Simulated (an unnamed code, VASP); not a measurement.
MgF2: VASP beside the unnamed code

```
Mg F
1.0
     3.11236    0.00000    0.00000
    -1.55618    2.69538    0.00000
     0.00000    0.00000    5.15123
Mg F
1 2
Direct
  0.00000 0.00000 0.00000
  0.33333 0.66667 0.18271
  0.66667 0.33333 0.81729
```

Alike in both runs: task electric field gradients; functional PBE; k mesh 13 × 13 × 7; occupations fermi-dirac, width 0.05 eV; no spin polarisation.

|  | VASP | unnamed code |
| --- | --- | --- |
| version | VASP 6.6.1 | unnamed code |
| potentials or method | VASP PAW PBE potentials, release 64 (Mg, F), cutoff 520 eV | all-electron PAW with datasets made for the crystal, scalar-relativistic |

VASP gave:

```
gap on the k mesh at the Fermi level (eV)                      : 6.86
pressure (GPa)                                                 : -0.6
rms of the force components (eV/Å)                             : 0.016
Vzz of the field gradient on the site that differs most (V/Å²) : 13.7
```

Problem. Which values does the unnamed code return?

Solution. gap on the k mesh at the Fermi level (eV): 6.88; pressure (GPa): 0.1; rms of the force components (eV/Å): 0.004; Vzz of the field gradient on the site that differs most (V/Å²): 15.1.

Atom by atom the forces differ by 0.020 eV/Å (rms over components). The unnamed code ran all-electron here, so the differences hold the error of VASP's frozen core and of both bases.

Caveats: an odd mesh through Γ misses points on the zone boundary, where band edges often lie. A hybrid or GW would open this gap; PBE tends to underestimate it.
